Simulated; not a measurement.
The calculation used DFT PBE, scalar-relativistic, plane waves, PAW. Settings: cutoff 420 eV, Γ-centred meshes spaced at most about 0.3 Å⁻¹, and about 0.25 Å⁻¹ or finer for metals (2π included), Gaussian smearing. Spin is collinear.

All energies are static (0 K, no zero-point motion).

Task: Which of these relaxed structures of MgPdC4N4 is the lowest in energy?
1.
(parallel moments up to 1.1 μB)
```xyz
10
Lattice="6.2791 0.0000 0.0000 0.0000 6.2791 0.0000 0.0000 0.0000 6.2791" Properties=species:S:1:pos:R:3 pbc="T T T"
Mg    0.0000    0.0000    0.0000
Pd    3.1396    3.1396    3.1396
C     1.2591    1.2591    1.2591
C     1.2591    5.0200    5.0200
C     5.0200    1.2591    5.0200
C     5.0200    5.0200    1.2591
N     1.9335    1.9335    1.9335
N     1.9335    4.3456    4.3456
N     4.3456    1.9335    4.3456
N     4.3456    4.3456    1.9335
```

2.
(parallel moments up to 0.8 μB)
```xyz
10
Lattice="6.0858 0.0000 0.0000 0.0000 6.0858 0.0000 0.0000 0.0000 6.0858" Properties=species:S:1:pos:R:3 pbc="T T T"
Mg    3.0429    3.0429    3.0429
Pd    0.0000    0.0000    0.0000
C     1.1863    1.1863    1.1863
C     1.1863    4.8995    4.8995
C     4.8995    1.1863    4.8995
C     4.8995    4.8995    1.1863
N     1.8611    1.8611    1.8611
N     1.8611    4.2247    4.2247
N     4.2247    1.8611    4.2247
N     4.2247    4.2247    1.8611
```

Result: 2. The other, cell 1, lies 224 meV/atom higher. Forms: cell 2 P-43m; cell 1 P-43m. Both come from invented guesses. Even the lowest of the cells shown lies +0.33 eV/atom against the elements.

The magnetic state reached may not be the lowest. Cells relaxed within their symmetry can be saddle points. Some candidate types were left out of the draw beforehand, so a known form may be missing.
